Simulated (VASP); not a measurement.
Here is a VASP 6.6.1 calculation.

INCAR

```
SYSTEM = TePt
ALGO = Normal ; CSHIFT = 0.1
EDIFF = 1E-6 ; ENCUT = 520
GGA = PE ; ISIF = 2
ISMEAR = 0 ; LASPH = .True.
LCHARG = .False. ; LOPTICS = .True.
LREAL = .False. ; LWAVE = .False.
NBANDS = 32 ; NEDOS = 2000
NELM = 100 ; PREC = Accurate
SIGMA = 0.02
```

Contents of KPOINTS:

```
k-points
0
Gamma
  7 7 7
  0 0 0
```

POSCAR

```
TePt
1.0
    0.0000000000      3.2450425500      3.2450425500
    3.2450425500      0.0000000000      3.2450425500
    3.2450425500      3.2450425500      0.0000000000
Pt Te
1 1
Direct
    0.0000000000      0.0000000000      0.0000000000
    0.2500000000      0.2500000000      0.2500000000
```

Potentials or basis: VASP PAW PBE potentials, release 64 (Pt, Te).

Launch:

```sh
$ cat potpaw_PBE.64/Pt/POTCAR potpaw_PBE.64/Te/POTCAR > POTCAR
$ mpirun -np 1 vasp_std > vasp.out
```

Problem. Estimate the band gap on the k mesh.

Solution. None (metal or under the smearing width).

Problem. Estimate the pressure.

Solution. -10.6 GPa.

Dielectric function (mean over the directions given):
```tsv
energy (eV)	real part	imaginary part
0.28	27.10	2.76
1.29	-0.90	13.01
2.30	2.41	5.45
3.31	5.12	2.34
4.41	4.41	7.04
5.42	0.78	3.54
6.44	2.97	5.12
7.45	-1.35	3.75
8.55	-0.91	2.14
9.56	-0.07	1.84
10.57	-0.16	1.29
11.58	0.02	1.20
12.69	0.28	1.12
13.70	0.36	1.07
14.71	0.00	1.02
15.72	0.02	0.85
16.82	0.25	0.64
17.84	0.21	0.57
18.85	0.29	0.57
19.95	0.36	0.46
```

Caveat: spectra need much finer meshes, so this one isn't converged; independent-particle spectra lack excitons; the intraband (Drude) part of a metal's response may be missing. The run has no spin-orbit coupling, so splittings on Pt, Te are missing.

Cost: the VASP run behind this (2 atoms in its input) took 41 s on one MPI rank of Intel Xeon 6975P-C (Granite Rapids). The host was shared with other jobs.
